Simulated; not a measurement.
Level of theory: DFT PBE, scalar-relativistic, plane waves, PAW. All cells share a 420 eV cutoff and Γ-centred k meshes spaced about 0.3 Å⁻¹ or finer (0.25 for metals, 2π included). No spin polarisation.

Relaxed forms of Sb2TeO4:

Cell 1.

```
CELL_PARAMETERS angstrom
4.61293 -1.97031 0.00000
4.61293 1.97031 0.00000
-2.70963 0.00000 7.44519
ATOMIC_POSITIONS crystal
Sb 0.78831 0.78831 0.34247
Sb 0.21169 0.21169 0.65753
Te 0.00000 0.00000 0.00000
O 0.76403 0.76403 0.59694
O 0.23597 0.23597 0.40305
O 0.56816 0.56816 0.17689
O 0.43184 0.43184 0.82310
```

Cell 2.

```
CELL_PARAMETERS angstrom
3.32114 1.91746 3.90471
-3.32114 1.91746 3.90471
0.00000 -3.83492 3.90471
ATOMIC_POSITIONS crystal
Sb 0.66709 0.66709 0.66709
Sb 0.33291 0.33291 0.33291
Te 0.00000 0.00000 0.00000
O 0.50000 0.50000 0.50000
O 0.33467 0.66533 0.00000
O 0.00000 0.33467 0.66533
O 0.66533 0.00000 0.33467
```

**Question.** Order them by Kohn–Sham gap, widest first, and say which is lowest in energy.

**Answer.** Gaps on the mesh: 0.44 eV for cell 2, none for cell 1. Lowest in energy is cell 1; cell 2 lies 189 meV/atom higher. The widest gap doesn't belong to the lowest form. Counting O atoms around Sb and Te (those within 1.25 times the shortest such distance or 1.15 times the sum of covalent radii, 1.27 where that leaves under three; a plus sign parts nearer from farther groups): cell 1 (C2/m, 19.3 Å³/atom) has Sb 4, Te 4; cell 2 (R32, 21.3 Å³/atom) has Sb 1+3, Te 3.

Gaps are read on each cell's k mesh and can be smaller between its points; Kohn–Sham gaps at this level usually fall short of measured ones, and a small gap can close altogether. No dispersion correction is applied, so the spacing and binding between layers, chains or molecules are poorly described (C2/m), and this can change margins and order among such cells. Spin–orbit coupling, which can matter for Sb and Te, is left out. The zero gap of C2/m may come from the functional, which often closes small gaps. Cells relaxed within their symmetry can be saddle points. Some types were kept out of the candidates beforehand, so the set may lack a known form.

Of two of the runs behind this (PBE cell relaxation; inputs of 7 atoms), the shorter needed 23 s of wall time and the longer 94 s, on 1 to 4 threads of Arm Neoverse V2. Launch command of the longer: `dft run input.yaml --threads 1 --pin off --max-ram 2560MiB --backend cpu --events-out ev --progress --plain --runs-dir out`. The hosts were shared with other jobs. The program was a development build.
